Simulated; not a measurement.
## LiAlH$_{4}$: zone-centre modes

Level of theory: DFT PBE, scalar-relativistic, plane waves, PAW. Settings: 420 eV plane-wave cutoff, Γ-centred 4×4×2 mesh, fixed occupations. No spin polarisation. Phonons by linear response, acoustic sum rule imposed.

Equilibrium structure at this level:
```
Li Al H
1.0
     5.83664    0.00000    0.00000
     0.00000    6.09325    0.00000
     0.00000    0.00000   11.97618
Li Al H
4 4 16
Cartesian
  2.9183 5.5140 8.9821
  5.1646 3.0466 0.0000
  0.6721 3.0466 5.9881
  2.9183 0.5793 2.9940
  3.7190 0.0000 0.0000
  0.0000 3.7144 8.9821
  0.0000 2.3788 2.9940
  2.1177 0.0000 5.9881
  2.8004 0.2494 10.6507
  0.0743 3.3469 4.2989
  3.0362 0.2494 7.3136
  1.3276 4.6351 9.1201
  4.5091 1.4582 3.1320
  4.5091 4.6351 8.8442
  1.3276 1.4582 2.8561
  4.6428 1.3090 0.2475
  1.1938 4.7843 6.2356
  4.6428 4.7843 11.7287
  1.1938 1.3090 5.7406
  2.8004 5.8439 1.3255
  5.7623 3.3469 1.6892
  5.7623 2.7464 10.2870
  3.0362 5.8439 4.6626
  0.0743 2.7464 7.6772
```

The cell was found from a structure generator's guess, not taken from experiment.

(1) Is this structure stable against zone-centre distortions?

(2) List the optical modes at Γ without the LO field (i marks imaginary ones).

Answers

(1) No: 3 of the 69 optical modes are imaginary.

(2)
| frequency (meV) | degeneracy | IR intensity of the level ((D/Å)²/amu) |
| --- | --- | --- |
| 12.9i | 1 | 0.04 |
| 12.2i | 1 | 0.01 |
| 4.0i | 1 | 0.03 |
| 0.7 | 1 | 0.00 |
| 3.8 | 1 | 0.31 |
| 8.2 | 1 | 0.00 |
| 11.3 | 1 | 0.00 |
| 12.8 | 1 | 0.01 |
| 14.5 | 1 | 0.02 |
| 14.9 | 1 | 0.05 |
| 15.6 | 1 | 0.39 |
| 15.8 | 1 | 0.00 |
| 16.9 | 1 | 0.80 |
| 20.2 | 1 | 0.07 |
| 26.7 | 1 | 1.39 |
| 27.4 | 1 | 0.35 |
| 28.4 | 1 | 0.00 |
| 29.5 | 1 | 10.21 |
| 30.2 | 1 | 0.00 |
| 31.3 | 1 | 1.96 |
| 33.1 | 1 | 0.58 |
| 33.9 | 1 | 3.97 |
| 39.1 | 1 | 0.32 |
| 40.6 | 1 | 5.97 |
| 40.8 | 1 | 1.97 |
| 43.3 | 1 | 3.53 |
| 46.7 | 1 | 0.99 |
| 47.7 | 1 | 2.65 |
| 50.0 | 1 | 0.00 |
| 50.6 | 1 | 2.08 |
| 53.2 | 1 | 0.12 |
| 59.0 | 1 | 1.33 |
| 64.7 | 1 | 1.39 |
| 82.2 | 1 | 0.00 |
| 82.6 | 1 | 8.67 |
| 84.1 | 1 | 68.88 |
| 84.8 | 1 | 5.02 |
| 85.4 | 1 | 0.00 |
| 86.1 | 1 | 3.97 |
| 86.3 | 1 | 21.84 |
| 87.1 | 1 | 0.00 |
| 88.9 | 1 | 7.29 |
| 89.6 | 1 | 0.00 |
| 91.3 | 1 | 11.52 |
| 93.9 | 1 | 3.42 |
| 94.0 | 1 | 24.39 |
| 97.9 | 1 | 11.22 |
| 102.5 | 1 | 1.36 |
| 103.0 | 1 | 18.00 |
| 104.8 | 1 | 0.00 |
| 107.3 | 1 | 4.74 |
| 109.7 | 1 | 0.00 |
| 111.2 | 1 | 7.65 |
| 214.4 | 1 | 56.90 |
| 216.2 | 1 | 39.29 |
| 217.9 | 1 | 0.00 |
| 218.1 | 1 | 8.98 |
| 219.1 | 1 | 41.96 |
| 224.4 | 1 | 61.60 |
| 225.2 | 1 | 0.10 |
| 225.4 | 1 | 0.00 |
| 226.9 | 1 | 2.21 |
| 228.1 | 1 | 0.11 |
| 228.2 | 1 | 43.78 |
| 228.2 | 1 | 8.25 |
| 234.5 | 1 | 0.00 |
| 235.0 | 1 | 7.51 |
| 237.2 | 1 | 8.85 |
| 237.4 | 1 | 0.00 |

Cost: the PBE phonon run behind this needed 19 min (wall time) on one thread of Arm Neoverse V1, with a peak memory of 1.6 GiB. The command was `dft run input.yaml --threads 1 --pin off --max-ram 2560MiB --backend cpu --events-out ev --progress --plain --runs-dir out`. The host was shared, and the program was a development build.
